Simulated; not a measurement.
# Competing defect configurations in cubic perovskite LaGaO3, charge 0

Calculated with an electronic-structure code (density functional theory, PAW, plane waves); no spin–orbit coupling unless a column names it. Supercell La8ZnGa6O24, charge 0, a = 7.729 Å, b = 7.729 Å, c = 7.729 Å, α = 90.00°, β = 90.00°, γ = 90.00°, the single k point (¼, ¼, ¼) without its symmetry partners. All starts hold the same atoms, so total energies compare directly. Each was relaxed with PBEsol in a fixed cell.

Starts (places in fractions of the cell):
- start 1: Zn started on a Ga site and a Ga vacancy, 3.86 Å apart on the ideal sites at (0.250, 0.250, 0.250; 0.250, 0.250, 0.750)
- start 2: Zn started on a Ga site and a Ga vacancy, 5.47 Å apart on the ideal sites at (0.250, 0.250, 0.250; 0.250, 0.750, 0.750)
- start 3: Zn started on a Ga site and a Ga vacancy, 6.69 Å apart on the ideal sites at (0.250, 0.250, 0.250; 0.750, 0.750, 0.750)

**Question.** Which start is likely to end lowest, and by about how much?

**Answer.** PBEsol: start 1, by 0.24 eV over the next.

| start | PBEsol energy above the lowest (eV) | moment (μB; PBEsol) | nearest atoms at the end (Å) |
| --- | --- | --- | --- |
| start 1 | 0.00 | 2.0‡ | O 1.86, O 1.86, O 2.00, O 2.01 |
| start 2 | 0.24 | 0.0 (absolute 2.7) | O 1.97, O 1.97, O 1.97, O 1.97 |
| start 3 | 0.34 | 0.0‡ (absolute 3.0) | O 1.99, O 1.99, O 2.01, O 2.01 |

By PBEsol the Boltzmann weight of the second against the lowest is about 0.06 at 1000 K, before site counts and vibrations. In start 1 the two lie half a cell apart, so each meets a partner on both sides. By PBEsol, against the pair started farthest apart (start 3), the nearest (start 1) lies 0.34 eV lower; the far pair isn't yet free of its partner and images. The ends differ in spin, and semilocal functionals are unreliable for the order of spin states.

Nearest atoms count from the first placed atom, else from the first vacant site. Each end is a point of small forces, not tested as a minimum, and a lower structure may exist that no start reached. The ideal cubic host may itself distort, and open points of one kind can be equal by symmetry.

‡ the moment ended far from its start, and no run at another spin was made to compare.

Cost: 3 timed runs behind this (PBEsol relaxation; inputs of 39 atoms) took 22 s to 1.8 min of wall time each, on 7 to 8 threads of Arm Neoverse V2, plus one NVIDIA GB300 GPU for one of the runs. Launch command of the longest: `dft run in.yaml --threads 7 --pin off --max-ram 13300MiB --runs-dir r --events-out ev --progress --plain`. The machines were shared, so the times are rough. The program was a development build.
